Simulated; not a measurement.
# Kick test of a cell of HfSiF

The cell was found from a structure generator's guess, not taken from experiment.

Level of theory: DFT PBE, scalar-relativistic, plane waves, PAW. Cutoff 420 eV; k points 12×12×12 on the computed 3-atom cell (Γ-centred); Gaussian smearing, width 0.10 eV; no spin polarisation.

The cell below (3 atoms, space group P4/mmm (No. 123)) is relaxed within its symmetry.

```cif
data_structure
_symmetry_space_group_name_H-M 'P 1'
_symmetry_Int_Tables_number 1
_cell_length_a 3.8084
_cell_length_b 3.8084
_cell_length_c 4.1574
_cell_angle_alpha 90.000
_cell_angle_beta 90.000
_cell_angle_gamma 90.000
_cell_volume 60.30
loop_
_atom_site_label
_atom_site_type_symbol
_atom_site_fract_x
_atom_site_fract_y
_atom_site_fract_z
_atom_site_occupancy
Hf1 Hf 0.00000 0.00000 0.00000 1
Si1 Si 0.50000 0.50000 0.00000 1
F1 F 0.00000 0.00000 0.50000 1
```

For the test a repeat of it with 6 atoms (edges 3.81, 4.16, 7.62 Å) was strained at random (σ = 1.5 % a component), the atoms were moved at random (σ = 0.05 Å), and all was relaxed again on a coarse 6×6×4 mesh (in the run’s order of axes) with 0.20 eV smearing, with no symmetry imposed.

Spin–orbit coupling, which can matter for Hf, is left out. An odd number of electrons in the primitive cell allows no gap without spin; a larger cell or a magnetic state could open one. The cell is a metal run without spin; a magnetic state may lie lower.

Question: Does it come back?

Answer: It returns, within 1 meV/atom of the unmoved cell on that mesh and with the same symmetry when read at 0.1 Å. So it is stable against the distortions that fit this cell and that this random move excites. Modes that don't fit the cell aren't tested. Another cell of HfSiF relaxed alike, in P4/nmm, lies 282 meV/atom lower, so this cell isn't the stable form at this level.

Wall-clock times, where recorded: PBE single point (6 atoms), 14 s; PBE cell relaxation (3 runs, 3 to 6 atoms), 77 s to 3.6 min each. They ran on one thread of Intel Xeon at 2.7 GHz. Launch command: `dft run input.yaml --threads 1 --pin off --max-ram 2560MiB --backend cpu --events-out ev --progress --plain --runs-dir out`. This isn't a like-for-like benchmark. The hosts were shared, and the program was a development build.
